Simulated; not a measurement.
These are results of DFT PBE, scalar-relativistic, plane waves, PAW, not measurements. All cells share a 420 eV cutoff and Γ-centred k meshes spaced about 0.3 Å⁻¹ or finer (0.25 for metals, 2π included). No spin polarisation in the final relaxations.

Temperature and zero-point effects are left out. All come from trial cells, and lower structures may exist.

Question: These unrelaxed guesses for ScAl3N4 are each relaxed within their symmetry. Order them by the energy at which they end, lowest first.
A.

```
Sc Al N
1.0
    -2.25259    2.25259    4.50518
     2.25259   -2.25259    4.50518
     2.25259    2.25259   -4.50518
Sc Al N
1 3 4
Direct
  0.50000 0.50000 0.00000
  0.25000 0.75000 0.50000
  0.75000 0.25000 0.50000
  0.00000 0.00000 0.00000
  0.37500 0.88500 0.00000
  0.11500 0.11500 0.49000
  0.62500 0.62500 0.51000
  0.88500 0.37500 0.00000
```

B.

```
Sc Al N
1.0
     6.45000    0.00000    0.00000
     0.00000    5.58000    0.00000
     0.00000    0.00000    5.10000
Sc Al N
2 6 8
Cartesian
  0.0000 4.6202 0.0000
  3.2250 0.9598 2.5500
  0.0000 0.8370 2.5500
  3.2250 4.7430 0.0000
  1.5932 1.8191 0.0510
  4.8182 3.7609 2.6010
  1.6319 3.7609 2.6010
  4.8569 1.8191 0.0510
  0.0000 0.7812 4.5135
  0.0000 4.5868 1.8870
  1.5609 1.8414 2.0145
  4.8891 1.8414 2.0145
  3.2250 4.7988 1.9635
  3.2250 0.9932 4.4370
  4.7859 3.7386 4.5645
  1.6641 3.7386 4.5645
```

C.

```
Sc Al N
1.0
     6.07880   -1.67713    0.00000
     6.07880    1.67713    0.00000
    -2.75312    0.00000    5.09111
Sc Al N
1 3 4
Direct
  0.25132 0.25132 0.91995
  0.75063 0.75063 0.41572
  0.49927 0.49927 0.83019
  0.99984 0.99984 0.33514
  0.06136 0.06136 0.72887
  0.55849 0.55849 0.22511
  0.80871 0.80871 0.14002
  0.30835 0.30835 0.64292
```

D.

```
Sc Al N
1.0
     6.45000    0.00000    0.00000
    -3.22500    5.58586    0.00000
     0.00000    0.00000    5.10000
Sc Al N
2 6 8
Direct
  0.66667 0.33333 0.00000
  0.33333 0.66667 0.50000
  0.83330 0.66660 0.50000
  0.83330 0.16670 0.50000
  0.33340 0.16670 0.50000
  0.66660 0.83330 0.00000
  0.16670 0.83330 0.00000
  0.16670 0.33340 0.00000
  0.83330 0.66660 0.88000
  0.83330 0.16670 0.88000
  0.66667 0.33333 0.38000
  0.33340 0.16670 0.88000
  0.66660 0.83330 0.38000
  0.16670 0.83330 0.38000
  0.33333 0.66667 0.88000
  0.16670 0.33340 0.38000
```

Answer: B (ends in Pmn2_1, 0 meV/atom), D (ends in P6_3mc, 13 meV/atom), C (ends in Cm, 38 meV/atom), A (ends in I-42m, 54 meV/atom).

With atoms moved at random, Pmn2_1 and P6_3mc came back. Without a clear test, and held by symmetry: Cm and I-42m. Some structure types and database cells were kept out of the candidates from the start, so a known form may be missing.

Run times: 8 of the runs behind this (PBE cell relaxation; inputs of 8 to 16 atoms) took 7.9 to 71 s of wall time each (median 28 s), on one thread of Intel Xeon 6975P-C (Granite Rapids). Launch command: `dft run input.yaml --threads 1 --pin off --max-ram 2560MiB --backend cpu --events-out ev --progress --plain --runs-dir out`. The hosts were shared, and the program was a development build.
